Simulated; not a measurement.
# Energy, volume and coordination in DyAgH2

Level of theory: DFT PBE, scalar-relativistic, plane waves, PAW, and for the lanthanide a 4f-in-core norm-conserving potential. All cells share a 630 eV cutoff and Γ-centred k meshes spaced about 0.3 Å⁻¹ or finer (0.25 for metals, 2π included). No spin polarisation.

All energies are static (0 K, no zero-point motion). Rows are sorted by volume; energies count from the lowest form computed. Coordination counts H atoms around Ag and Dy (those within 1.25 times the shortest such distance or 1.15 times the sum of covalent radii, 1.27 where that leaves under three; a plus sign parts nearer from farther groups; the shortest distance is added where it exceeds 1.18 times the sum of covalent radii).

```
row      form    source  atoms               coordination  V (Å³/atom)  gap on mesh (eV)  ΔE (meV/atom)
  1    P4/mmm  invented      4                 Dy 8, Ag 4         12.6                 0            117
  2      Pmma  invented      8             Dy 1+6, Ag 2+2         12.8                 0             48
  3  I4_1/amd  invented      8                 Dy 6, Ag 4         13.1                 0              0
  4    P4/nmm  invented      8  Dy 5+4, Ag 4+2 from 3.3 Å         13.6                 0             94
  5      Cmcm  invented      8    Dy 6, Ag 6+4 from 2.9 Å         15.3                 0              ?
```

The cell of row 5:

```cif
data_structure
_symmetry_space_group_name_H-M 'Cmcm'
_symmetry_Int_Tables_number 63
_cell_length_a 3.7267
_cell_length_b 11.5546
_cell_length_c 5.6991
_cell_angle_alpha 90.000
_cell_angle_beta 90.000
_cell_angle_gamma 90.000
_cell_volume 245.40
loop_
_atom_site_label
_atom_site_type_symbol
_atom_site_symmetry_multiplicity
_atom_site_Wyckoff_symbol
_atom_site_fract_x
_atom_site_fract_y
_atom_site_fract_z
_atom_site_occupancy
Dy1 Dy 4 c 0.50000 0.79564 0.75000 1
Ag1 Ag 4 c 0.00000 0.56274 0.75000 1
H1 H 8 f 0.50000 0.68687 0.45133 1
```

Task: Estimate the missing energy, and say where the row ranks.

Result: 48 meV/atom, which puts it level, within the accuracy, with row 2 and below row 4. Counting H atoms around Ag and Dy, row 5 has Dy 6, Ag 6+4 from 2.9 Å and the lowest form (row 3) has Dy 6, Ag 4.

An observed structure of this formula, if there is one, may be missing.

The k mesh leaves some 4 meV/atom of noise in the energy of each metallic cell. With hydrogen, zero-point motion can shift such differences by 10 meV/atom or more. Cells relaxed within their symmetry can be saddle points. Some types were kept out of the candidates beforehand, so the set may lack a known form.

The lanthanide is trivalent by construction, without f bands, f moments or other valences.

Wall times, where recorded: PBE cell relaxation (10 runs, 4 to 8 atoms), 18 s to 5.6 min each on one thread; PBE phonon run, 8.3 min on 3 threads. They ran on Arm Neoverse V2. Launch command of the longest: `dft run input.yaml --threads 3 --pin off --max-ram 8448MiB --backend cpu --events-out ev --progress --plain --runs-dir out`. Each time covers all that its run computed. The hosts were shared, so the times are rough. The program was a development build.
